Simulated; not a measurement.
Computed with DFT PBE, scalar-relativistic, plane waves, PAW. The final run on the 12-atom cell used 420 eV, a Γ-centred 12×12×4 mesh, 0.10 eV smearing and no spin polarisation.

Formation energies are uncorrected and count from the elements' standard states at the same level.

Problem. Give a relaxed trial structure of a trigonal metal that holds N and 2 more elements, with a formation energy near −1.41 eV/atom and a density near 7.25 g/cm³, in a cell of 12 atoms. Its symmetry should be P-3m1 (No. 164).

Solution. Ti₅WN₆, space group P-3m1 (No. 164). Ti on a site of symmetry 3m is surrounded by 6 N at 2.10–2.14 Å, 9 Ti at 2.98–3.00 Å and 3 W at 3.11 Å; around Ti on a second site of symmetry 3m lie 6 N at 2.12–2.13 Å; W has 6 N at 2.18 Å, 6 W at 3.00 Å and 6 Ti at 3.11 Å; N on its first site is surrounded by 6 Ti at 2.10–2.13 Å; 3 more sites not described.

```xyz
12
Lattice="2.9971 0.0000 0.0000 -1.4986 2.5956 0.0000 0.0000 0.0000 14.9318" Properties=species:S:1:pos:R:3 pbc="T T T"
Ti    0.0000    1.7304   12.3483
Ti    1.4986    0.8652    9.9234
Ti    0.0000    0.0000    7.4659
Ti    0.0000    1.7304    5.0084
Ti    1.4986    0.8652    2.5835
W     0.0000    0.0000    0.0000
N     0.0000    0.0000   11.1621
N     0.0000    1.7304    8.6901
N     1.4986    0.8652    6.2417
N     0.0000    0.0000    3.7697
N     0.0000    1.7304    1.3218
N     1.4986    0.8652   13.6100
```

| Property | Result |
| --- | --- |
| Volume per atom | 9.68 Å³ |
| Density | 7.25 g/cm³ |
| Formation energy | −1.41 eV/atom |
| Gap on the 12×12×4 mesh of the 12-atom cell | 0 eV (a metal) |

It was reached by relaxing an invented guess, and it needn't be the stable form of this composition. Other answers may fit too; this one was computed.

Spin–orbit coupling, which can matter for W, is left out. Symmetry constrained the relaxation, so the result can be a saddle point.

Wall time of the runs with 12 atoms in the input, where recorded: PBE single point, 9.4 s; PBE cell relaxation (2 runs), 39 to 54 s each. They ran on 4 threads of Intel Xeon at 2.7 GHz. Launch command: `dft run input.yaml --threads 4 --pin off --max-ram 8192MiB --backend cpu --events-out ev --progress --plain --runs-dir out`. The times give a sense of scale, and aren't a controlled comparison. The hosts were shared, so the times are rough. The program was a development build.
